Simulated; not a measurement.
Level of theory: DFT PBE, scalar-relativistic, plane waves, PAW. All cells share a 420 eV cutoff and Γ-centred k meshes spaced at most about 0.3 Å⁻¹ (about 0.25 or finer for metals, 2π included). No spin polarisation.

These are static total energies at zero pressure.

Question: Order these relaxed structures of Ga2GeSe2 by energy, lowest first, with the energy over the lowest of them.
A. Space group R-3m (No. 166), trigonal, a = 4.048 Å, c = 23.979 Å. Ga is surrounded by 3 Se at 2.78 Å and 3 Ga at 2.91 Å; around Ge lie 6 Se at 2.84 Å; Se has 3 Ga at 2.78 Å and 3 Ge at 2.84 Å.
B. Space group P4/mmm (No. 123), tetragonal, a = 5.283 Å, c = 7.459 Å. Around Ga lie 2 Ge at 2.64 Å; Ge has 2 Se at 2.44 Å and 4 Ga at 2.64 Å; Se has 1 Ge at 2.44 Å and 1 Se at 2.59 Å.
C. Space group Pmmm (No. 47), orthorhombic, a = 4.847 Å, b = 5.309 Å, c = 5.606 Å. Ga has 2 Ga at 2.65–2.66 Å, 4 Se at 3.09 Å and 2 Ge at 3.10 Å; Ge has 4 Se at 2.81 Å and 4 Ga at 3.10 Å; Se is surrounded by 2 Se at 2.78–2.83 Å, 2 Ge at 2.81 Å and 4 Ga at 3.09 Å.

Answer: A (0 meV/atom), C (451 meV/atom), B (681 meV/atom). Counting Ge or Se atoms around Ga (for each partner element, those within 1.25 times its shortest distance or 1.15 times the sum of covalent radii, where it is the nearest in units of that sum or under 1.3; the shortest distance is added where it exceeds 1.18 times the sum of covalent radii): A has Ga 3; C has Ga 6 from 3.1 Å; B has Ga 2. B holds Se–Se pairs (shortest 2.59 Å) (bonds between like non-metal atoms; other contacts aren't counted). All come from invented guesses. The lowest form computed isn't among them: it has space group P-3m1 (No. 164), 27.6 Å³/atom and lies 227 meV/atom below the best shown.

Cells relaxed within their symmetry can be saddle points. Some structure types and database cells were kept out of the candidates from the start, so a known form may be missing.
